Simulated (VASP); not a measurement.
# SnS2 (R-3m) in VASP: single point with r2SCAN

Aim: the single point of SnS2 with r2SCAN.

Program: VASP 6.6.1. These are calculated values, not measurements. Logs are shortened: lines on timing, memory, paths and dates and some standing lists are left out, and cuts for length are marked.

### 1 The cell of the first run

It takes space group R-3m (No. 166, trigonal). Conventional cell: a = 3.661 Å, b = 3.661 Å, c = 17.780 Å, α = 90.00°, β = 90.00°, γ = 120.00°. Sn (site symmetry -3m) is surrounded by 6 S at 2.57 Å. S (site symmetry 3m) is surrounded by 3 Sn at 2.57 Å.

The cell was built by a generator and needn't be a form met in nature.

### 2 Single point, r2SCAN (uniaxial_z strain -1.5%)

POSCAR reads:

```
SnS2
1.0
    1.8307252305      1.0569697046      5.9267381936
   -1.8307252305      1.0569697046      5.9267381936
    0.0000000000     -2.1139394093      5.9267381936
Sn S
1 2
Direct
    0.0000000000      0.0000000000      0.0000000000
    0.2512363772      0.2512363772      0.2512363772
    0.7487636228      0.7487636228      0.7487636228
```

INCAR.step1 reads:

```
SYSTEM = SnS2
ALGO = Normal ; EDIFF = 1E-4
ENCUT = 520 ; GGA = PE
ISMEAR = 0 ; LASPH = .True.
LCHARG = .False. ; LREAL = .False.
LWAVE = .True. ; NBANDS = 20
NELM = 100 ; PREC = Accurate
SIGMA = 0.01
```

INCAR.step2 reads:

```
SYSTEM = SnS2
ALGO = Normal ; EDIFF = 1E-6
ENCUT = 520 ; ISIF = 2
ISMEAR = 0 ; ISTART = 1
LASPH = .True. ; LCHARG = .False.
LMIXTAU = .True. ; LREAL = .False.
LWAVE = .False. ; METAGGA = R2SCAN
NBANDS = 20 ; NELM = 100
PREC = Accurate ; SIGMA = 0.01
```

KPOINTS reads:

```
k-points
0
Gamma
  8 8 8
  0 0 0
```

Potentials or basis: VASP PAW PBE potentials, release 64 (Sn_d, S).

On the command line:

```
cat potpaw_PBE.64/Sn_d/POTCAR potpaw_PBE.64/S/POTCAR > POTCAR
cp INCAR.step1 INCAR
mpirun -np 1 vasp_std > vasp.out
cp INCAR.step2 INCAR
mpirun -np 1 vasp_std > vasp.out
```

OUTCAR:

```text
SYSTEM = SnS2
   EDIFF = 1E-6
   ENCUT = 520
   ISIF = 2
   ISMEAR = 0
   ISTART = 1
   LASPH = .True.
   LREAL = .False.
   METAGGA = R2SCAN
   NELM = 100
   PREC = Accurate

 ion  position               nearest neighbor table
   1  0.000  0.000  0.000-   3 2.57   3 2.57   2 2.57   2 2.57   3 2.57   2 2.57
   2  0.251  0.251  0.251-   1 2.57   1 2.57   1 2.57
   3  0.749  0.749  0.749-   1 2.57   1 2.57   1 2.57

  LATTYP: Found a trigonal (rhomboedric) cell.
 ALAT       =     6.2924530544
 COS(alpha) =     0.8307080291

  Lattice vectors:

 A1 = (   1.8307252305,   1.0569697046,   5.9267381936)
 A2 = (  -1.8307252305,   1.0569697046,   5.9267381936)
 A3 = (   0.0000000000,  -2.1139394093,   5.9267381936)

Analysis of symmetry for initial positions (statically):
=====================================================================
 Subroutine PRICEL returns:
 Original cell was already a primitive cell.

 Routine SETGRP: Setting up the symmetry group for a
 trigonal (rhombohedral) supercell.

 Subroutine GETGRP returns: Found 12 space group operations
 (whereof 12 operations were pure point group operations)
 out of a pool of 12 trial point group operations.

The static configuration has the point symmetry D_3d.

Analysis of symmetry for dynamics (positions and initial velocities):
=====================================================================
 Subroutine PRICEL returns:
 Original cell was already a primitive cell.

 Routine SETGRP: Setting up the symmetry group for a
 trigonal (rhombohedral) supercell.

 Subroutine GETGRP returns: Found 12 space group operations
 (whereof 12 operations were pure point group operations)
 out of a pool of 12 trial point group operations.

The dynamic configuration has the point symmetry D_3d.

 Subroutine INISYM returns: Found 12 space group operations
 (whereof 12 operations are pure point group operations),
 and found     1 'primitive' translations

----------------------------------------------------------------------------------------

                                     Primitive cell

  volume of cell :      68.8102

  direct lattice vectors                    reciprocal lattice vectors
     1.830725230  1.056969705  5.926738194     0.273115808  0.157683485  0.056242291
    -1.830725230  1.056969705  5.926738194    -0.273115808  0.157683485  0.056242291
     0.000000000 -2.113939409  5.926738194     0.000000000 -0.315366970  0.056242291

  length of vectors
     6.292453054  6.292453054  6.292453054     0.320342818  0.320342818  0.320342818

  position of ions in fractional coordinates (direct lattice)
     0.000000000  0.000000000  0.000000000
     0.251236377  0.251236377  0.251236377
     0.748763623  0.748763623  0.748763623

  ion indices of the primitive-cell ions
   primitive index   ion index
                 1           1
                 2           2
                 3           3

----------------------------------------------------------------------------------------

 KPOINTS: k-points

Automatic generation of k-mesh.
 Grid dimensions read from file:
 generate k-points for:    8    8    8

 Generating k-lattice:

  Cartesian coordinates                     Fractional coordinates (reciprocal lattice)
     0.034139476  0.019710436  0.007030286     0.125000000  0.000000000  0.000000000
    -0.034139476  0.019710436  0.007030286     0.000000000  0.125000000  0.000000000
     0.000000000 -0.039420871  0.007030286     0.000000000  0.000000000  0.125000000

  Length of vectors
     0.040042852  0.040042852  0.040042852

  Shift w.r.t. Gamma in fractional coordinates (k-lattice)
     0.000000000  0.000000000  0.000000000

 Subroutine IBZKPT returns following result:
 ===========================================

 Found     65 irreducible k-points:

 Following reciprocal coordinates:
            Coordinates               Weight
  0.000000  0.000000  0.000000      1.000000
  0.125000 -0.000000 -0.000000      6.000000
  0.250000 -0.000000 -0.000000      6.000000
  0.375000 -0.000000  0.000000      6.000000
  0.500000 -0.000000 -0.000000      3.000000
  0.125000  0.125000 -0.000000      6.000000
[... 16 lines left out ...]
  0.250000  0.125000  0.125000      6.000000
  0.375000  0.125000  0.125000      6.000000
 [... further k-points ...]
   k-points           NKPTS =     65   k-points in BZ     NKDIM =     65   number of bands    NBANDS=     20
   number of dos      NEDOS =    301   number of ions     NIONS =      3
   total plane-waves  NPLWV = 110592
   dimension x,y,z NGX =    48 NGY =   48 NGZ =   48
   dimension x,y,z NGXF=    96 NGYF=   96 NGZF=   96
   ions per type =               1   2
   NGX,Y,Z   is equivalent  to a cutoff of  12.68, 12.68, 12.68 a.u.
   NGXF,Y,Z  is equivalent  to a cutoff of  25.36, 25.36, 25.36 a.u.
 SYSTEM =  SnS2
   PREC   = accura    normal or accurate (medium, high low for compatibility)
   ISTART =      1    job   : 0-new  1-cont  2-samecut
   ICHARG =      0    charge: 1-file 2-atom 10-const
   ISPIN  =      1    spin polarized calculation?
   LNONCOLLINEAR =      F non collinear calculations
   LSORBIT =      F    spin-orbit coupling
   LASPH  =      T    aspherical Exc in radial PAW
   ENCUT  =  520.0 eV  38.22 Ry    6.18 a.u.  11.70 11.70 11.70*2*pi/ulx,y,z
   NELM   =    100;   NELMIN=  2; NELMDL=  0     # of ELM steps
   EDIFF  = 0.1E-05   stopping-criterion for ELM
   LREAL  =      F    real-space projection
   EDIFFG = 0.1E-04   stopping-criterion for IOM
   NSW    =      0    number of steps for IOM
   IBRION =     -1    ionic relax: 0-MD 1-quasi-New 2-CG
   NFREE  =      0    steps in history (QN), initial steepest desc. (CG)
   ISIF   =      2    stress and relaxation
   ISYM   =      2    0-nonsym 1-usesym 2-fastsym
   POTIM  = 0.5000    time-step for ionic-motion
   TEBEG  =    0.0;   TEEND  =   0.0 temperature during run
   PSTRESS=    0.0 pullay stress
   NELECT =      26.0000    total number of electrons
   NUPDOWN=      -1.0000    fix difference up-down
   EMIN   =  10.00;   EMAX   =-10.00  energy-range for DOS
   EFERMI =   0.00;   METHOD = LEGACY
   ISMEAR =     0;   SIGMA  =   0.01  broadening in eV -4-tet -1-fermi 0-gaus
   EFERMI_NEDOS =   21; number of points for ismear=-14 and -15
   IALGO  =     38    algorithm
   IMIX   =      4    mixing-type and parameters
     AMIX     =   0.40;   BMIX     =  1.00
     AMIX_MAG =   1.60;   BMIX_MAG =  1.00
  volume/ion in A,a.u.               =      22.94       154.78
  Fermi-wavevector in a.u.,A,eV,Ry     =   1.183537  2.236560 19.058483  1.400759
  Thomas-Fermi vector in A             =   2.319769
   LORBIT       =      0    0 simple, 1 ext, 2 COOP (PROOUT), +10 PAW based schemes
   METAGGA = R2SCAN    functional components
   LHFCALC =     F    Hartree Fock is set to
   AEXX    =    0.0000 exact exchange contribution
   IVDW    =     0    specifies the selected vdW correction
   LEPSILON=     F    determine dielectric tensor
   LRPA    =     F    only Hartree local field effects (RPA)
 non-spin polarized calculation
 Gauss-broadening in eV      SIGMA  =   0.01
  energy-cutoff  :      520.00
  volume of cell :       68.81
 maximum number of plane-waves:      1867
   NGX = 23   NGY = 23   NGZ = 23

 number of electron      25.9999997 magnetization

 Free energy of the ion-electron system (eV)
  ---------------------------------------------------
  ext. energy  EPLUGINS =         0.00000000
  ---------------------------------------------------
  free energy    TOTEN  =       -42.20984520 eV

  energy without entropy =      -42.20984520  energy(sigma->0) =      -42.20984520

 E-fermi :   4.3862     XC(G=0): -10.1359

 val. band max:        4.3283829834   @ k =  -0.1250   0.1250   0.0000
 cond. band min:       5.6675025245   @ k =   0.5000   0.5000  -0.0000
 fundamental gap:      1.3391195410
 Fermi energy:         4.3862106419

 k-point     1 :       0.0000    0.0000    0.0000
  band No.  band energies     occupation
      1     -17.3105      2.00000
      2     -17.3105      2.00000
      3     -17.2442      2.00000
      4     -17.2214      2.00000
      5     -17.2214      2.00000
      6     -10.0476      2.00000
[... 12 lines left out ...]
     19      13.8537      0.00000
     20      13.9979      0.00000

 k-point     2 :       0.1250   -0.0000   -0.0000
  band No.  band energies     occupation
      1     -17.3226      2.00000
      2     -17.3027      2.00000
      3     -17.2376      2.00000
      4     -17.2260      2.00000
      5     -17.2194      2.00000
      6      -9.8671      2.00000
[... 12 lines left out ...]
     19      14.1671      0.00000
     20      14.4651      0.00000

 k-point     3 :       0.2500   -0.0000   -0.0000
  band No.  band energies     occupation
      1     -17.3547      2.00000
      2     -17.2885      2.00000
      3     -17.2413      2.00000
      4     -17.2146      2.00000
      5     -17.2098      2.00000
      6      -9.3477      2.00000
[... 12 lines left out ...]
     19      13.9595      0.00000
     20      15.0156      0.00000

 k-point     4 :       0.3750   -0.0000    0.0000
  band No.  band energies     occupation
      1     -17.3883      2.00000
      2     -17.2813      2.00000
      3     -17.2518      2.00000
      4     -17.1945      2.00000
      5     -17.1928      2.00000
      6      -8.5931      2.00000
[... 12 lines left out ...]
     19      14.2841      0.00000
     20      15.3620      0.00000

 k-point     5 :       0.5000   -0.0000   -0.0000
  band No.  band energies     occupation
      1     -17.4025      2.00000
      2     -17.2800      2.00000
      3     -17.2560      2.00000
      4     -17.1862      2.00000
      5     -17.1841      2.00000
      6      -8.0305      2.00000
[... 12 lines left out ...]
     19      14.6246      0.00000
     20      15.7873      0.00000

 k-point     6 :       0.1250    0.1250   -0.0000
  band No.  band energies     occupation
      1     -17.3226      2.00000
      2     -17.3027      2.00000
      3     -17.2376      2.00000
      4     -17.2260      2.00000
      5     -17.2194      2.00000
      6      -9.8604      2.00000
[... 12 lines left out ...]
     19      14.1046      0.00000
     20      14.3569      0.00000

 k-point     7 :       0.2500    0.1250   -0.0000
  band No.  band energies     occupation
      1     -17.3409      2.00000
      2     -17.2963      2.00000
      3     -17.2329      2.00000
      4     -17.2283      2.00000
      5     -17.2103      2.00000
      6      -9.5038      2.00000
[... 12 lines left out ...]
     19      13.8629      0.00000
     20      14.6885      0.00000
[... 277 lines left out ...]
 k-point    20 :      -0.3750    0.3750    0.0000
  band No.  band energies     occupation
      1     -17.3635      2.00000
      2     -17.3213      2.00000
      3     -17.2302      2.00000
      4     -17.2054      2.00000
      5     -17.1905      2.00000
      6      -7.7349      2.00000
[... 12 lines left out ...]
     19      14.5894      0.00000
     20      15.3727      0.00000

 k-point    21 :       0.5000    0.5000   -0.0000
  band No.  band energies     occupation
      1     -17.4025      2.00000
      2     -17.2799      2.00000
      3     -17.2560      2.00000
      4     -17.1861      2.00000
      5     -17.1840      2.00000
      6      -8.1098      2.00000
[... 12 lines left out ...]
     19      15.4103      0.00000
     20      17.8400      0.00000

 k-point    22 :       0.1250    0.1250    0.1250
  band No.  band energies     occupation
      1     -17.3105      2.00000
      2     -17.3105      2.00000
      3     -17.2442      2.00000
      4     -17.2214      2.00000
      5     -17.2214      2.00000
      6     -10.0264      2.00000
[... 12 lines left out ...]
     19      13.9091      0.00000
     20      13.9347      0.00000

 k-point    23 :       0.2500    0.1250    0.1250
  band No.  band energies     occupation
      1     -17.3226      2.00000
      2     -17.3027      2.00000
      3     -17.2376      2.00000
      4     -17.2260      2.00000
      5     -17.2194      2.00000
      6      -9.8329      2.00000
[... 12 lines left out ...]
     19      14.3314      0.00000
     20      14.3346      0.00000

 k-point    24 :       0.3750    0.1250    0.1250
  band No.  band energies     occupation
      1     -17.3547      2.00000
      2     -17.2885      2.00000
      3     -17.2413      2.00000
      4     -17.2145      2.00000
      5     -17.2098      2.00000
      6      -9.3020      2.00000
[... 12 lines left out ...]
     19      13.5889      0.00000
     20      14.7417      0.00000

 [... further k-points ...]

------------------------ aborting loop because EDIFF is reached ----------------------------------------

  FORCE on cell =-STRESS in cart. coord.  units (eV):
  Direction    XX          YY          ZZ          XY          YZ          ZX
  --------------------------------------------------------------------------------------
  -------------------------------------------------------------------------------------
  Total        0.4357678      0.4357678      0.5509398      0.0000000     -0.0000000      0.0000000
  in kB       10.1464237     10.1464237     12.8280919      0.0000000     -0.0000000      0.0000000
  external PRESSURE =      11.0403131 kB  Pullay stress =       0.0000000 kB

 VOLUME and BASIS-vectors are now :
 -----------------------------------------------------------------------------
  energy-cutoff  :      520.00
  volume of cell :       68.81
      direct lattice vectors                 reciprocal lattice vectors
     1.830725230  1.056969705  5.926738194     0.273115808  0.157683485  0.056242291
    -1.830725230  1.056969705  5.926738194    -0.273115808  0.157683485  0.056242291
     0.000000000 -2.113939409  5.926738194     0.000000000 -0.315366970  0.056242291

 POSITION                                       TOTAL-FORCE (eV/Angst)
 -----------------------------------------------------------------------------------
      0.00000      0.00000      0.00000         0.000000      0.000000     -0.000000
      0.00000     -0.00000      4.46704         0.000000     -0.000000      0.038946
      0.00000     -0.00000     13.31318         0.000000      0.000000     -0.038946
 -----------------------------------------------------------------------------------
    total drift:                                0.000000      0.000000      0.000000

  FREE ENERGIE OF THE ION-ELECTRON SYSTEM (eV)
  ---------------------------------------------------
  free  energy   TOTEN  =       -42.2098452034 eV

  energy  without entropy=      -42.2098452034  energy(sigma->0) =      -42.20984520
```

Wall time 13 min (1 thread of AMD EPYC 7R43 (Zen 3), shared host); peak memory 0.37 GiB.

Results:

```
Free energy            : -42.2098 eV
Pressure               : 1.1 GPa
Largest force          : 0.039 eV/Å
Band gap on the k mesh : 1.34 eV, indirect (least direct gap 1.53 eV)
```

Forces on the atoms (eV/Å):
```
Sn   0.000  0.000  0.000
S    0.000  0.000  0.039
S    0.000  0.000 -0.039
```

Levels at points of the mesh, in eV from the valence-band top:
| k point | band 9 | band 10 | band 11 | band 12 | band 13 | band 14 | band 15 | band 16 | band 17 | band 18 |
| --- | --- | --- | --- | --- | --- | --- | --- | --- | --- | --- |
| (0.00, 0.00, 0.00) | -0.72 | -0.72 | -0.45 | -0.45 | -0.07 | 2.34 | 4.03 | 5.61 | 5.61 | 9.53 |
| (0.50, 0.00, 0.00) | -4.57 | -2.54 | -2.51 | -1.34 | -0.69 | 2.09 | 5.05 | 7.43 | 7.45 | 7.56 |
| (0.50, 0.50, 0.00) | -4.90 | -2.69 | -2.09 | -0.37 | -0.19 | 1.34 | 4.85 | 6.06 | 6.64 | 7.02 |
| (0.50, 0.50, 0.50) | -1.90 | -0.85 | -0.85 | -0.32 | -0.32 | 3.44 | 4.24 | 5.75 | 5.75 | 9.35 |

Caveat: the PAW data sets were made with another functional, which shifts forces and pressure a little; spin-orbit coupling is left out, which moves the levels of the heavy elements. A k mesh can miss the band edges.
